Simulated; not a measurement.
**Ta2O5 under strain — electric field gradients**

The cell is an entry of the Crystallography Open Database (COD), relaxed with PBE at fixed cell and then changed (z stretched by 2 %, ions relaxed).

```xyz
14
Lattice="3.6770 0.0000 0.0000 0.0000 6.2170 0.0000 0.0000 0.0000 7.9499" Properties=species:S:1:pos:R:3 pbc="T T T"
Ta    1.8385    3.1085    3.9749
Ta    1.8385    3.1085    0.0000
Ta    0.0000    0.0000    3.9749
Ta    0.0000    0.0000    0.0000
O     3.6727    4.2157    3.9749
O     0.0043    2.0013    3.9749
O     0.0043    4.2157    0.0000
O     3.6727    2.0013    0.0000
O     1.8385    3.1085    5.9624
O     1.8385    3.1085    1.9875
O     1.8385    0.0000    3.9749
O     1.8385    0.0000    0.0000
O     0.0000    0.0000    5.9624
O     0.0000    0.0000    1.9875
```

Atoms are numbered from 1 in the order listed; like atoms form one site, named after its first atom.

The numbers come from a DFT calculation (PBE, plane waves and PAW, scalar-relativistic, 420 eV cutoff, Γ-centred 7×4×3 k-points, Fermi–Dirac smearing 0.02 eV).

C_Q = eQV_zz/h, which is 24.18 MHz for Q = 1 b and V_zz = 10²¹ V/m²; η = (V_xx − V_yy)/V_zz. Directions are in the Cartesian axes of the cell vectors above, for the atom listed; none is given where the gradient is under 0.02 or η is above 0.95.

| site | first atom | first shell | V_zz (10²¹ V/m²) | η | direction of V_zz (x, y, z) |
| --- | --- | --- | --- | --- | --- |
| Ta1 | 1 | 6 O at 1.99–2.15 Å | 66.8 | 0.55 | -0.01 1.00 0.00 |
| Ta3 | 3 | 6 O at 1.84–2.00 Å | -52.5 | 0.60 | 1.00 0.00 0.00 |
| O5 | 5 | 3 Ta at 2.00–2.15 Å | 6.19 | 0.50 | 1.00 0.00 0.00 |
| O9 | 9 | 2 Ta at 1.99 Å, angle 180° | -3.21 | 0.19 | 1.00 0.00 0.00 |
| O11 | 11 | 2 Ta at 1.84 Å, angle 180° | 6.80 | 0.09 | 0.00 1.00 0.00 |
| O13 | 13 | 2 Ta at 1.99 Å, angle 180° | -2.87 | 0.35 | 1.00 0.00 0.00 |

This high-symmetry form of Ta2O5 is unstable when cold, to bending of the straight metal–oxygen–metal chains of this idealised model. The symmetry of the cell holds that distortion back, wholly or in part, and it would change the field gradients, the more the larger the distortion. Without spin–orbit coupling the gradients at and beside Ta can be off by some per cent, at some sites by more. With these PAW files V_zz is typically within 2 to 3 % of all-electron values, but misses above 10 % occur on Ta. With a gap of 0.3 eV on this mesh, the gradients can still move by some per cent as the k-mesh gets denser.

Cost: the run behind this (14 atoms in its input) needed 11 s on 4 threads of Arm Neoverse V1, with a peak memory of 0.74 GiB. The command was `dft run input.yaml --threads 4 --pin off --max-ram 8192MiB --backend cpu --events-out ev --progress --plain --runs-dir out`. The host was shared with other jobs. The program was a development build.
